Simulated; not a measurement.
Method: DFT PBE, scalar-relativistic, plane waves, PAW. Settings: cutoff 420 eV, Γ-centred meshes spaced at most about 0.3 Å⁻¹, and about 0.25 Å⁻¹ or finer for metals (2π included), Gaussian smearing. No spin polarisation.

Temperature and zero-point effects are left out.

Two forms of Cd4SbO were relaxed alike.

A.

```
CELL_PARAMETERS angstrom
4.43607 0.00000 0.00000
0.00000 4.43607 0.00000
0.00000 0.00000 7.06034
ATOMIC_POSITIONS crystal
Cd 0.50000 0.00000 0.70710
Cd 0.00000 0.50000 0.29290
Cd 0.50000 0.00000 0.29290
Cd 0.00000 0.50000 0.70710
Sb 0.00000 0.00000 0.00000
O 0.50000 0.50000 0.50000
```

B.

```
CELL_PARAMETERS angstrom
-2.96766 2.96766 4.79248
2.96766 -2.96766 4.79248
2.96766 2.96766 -4.79248
ATOMIC_POSITIONS crystal
Cd 0.75000 0.25000 0.50000
Cd 0.25000 0.75000 0.50000
Cd 0.79117 0.79117 0.00000
Cd 0.20883 0.20883 0.00000
Sb 0.50000 0.50000 0.00000
O 0.00000 0.00000 0.00000
```

**Question.** Which form is favoured at zero pressure, and by what margin per atom?

**Answer.** A is lower, by 226 meV/atom. A has space group P4/mmm (No. 123), 23.2 Å³/atom and no gap on its mesh; B has space group I4/mmm (No. 139), 28.1 Å³/atom and no gap. Counting Cd or Sb atoms around O (for each partner element, those within 1.25 times its shortest distance or 1.15 times the sum of covalent radii, where it is the nearest in units of that sum or under 1.3; the shortest distance is added where it is long for a bond), A has O 8 from 2.7 Å and B has O 2. The denser one is the lower, and pressure would at first widen the difference. In A, Cd has 2 O at 2.66 Å, 1 Cd at 2.92 Å, 2 Sb at 3.03 Å and 4 Cd at 3.14 Å; around Sb lie 8 Cd at 3.03 Å; around O lie 8 Cd at 2.66 Å. In B, around Cd on a site of symmetry -4m2 lie 4 Cd at 2.99 Å; Sb is surrounded by 2 Cd at 2.79 Å; O is surrounded by 2 Cd at 2.00 Å; 1 more site not described. Both come from invented guesses.

Spin–orbit coupling, which can matter for Sb, is left out. Cells relaxed within their symmetry can be saddle points.
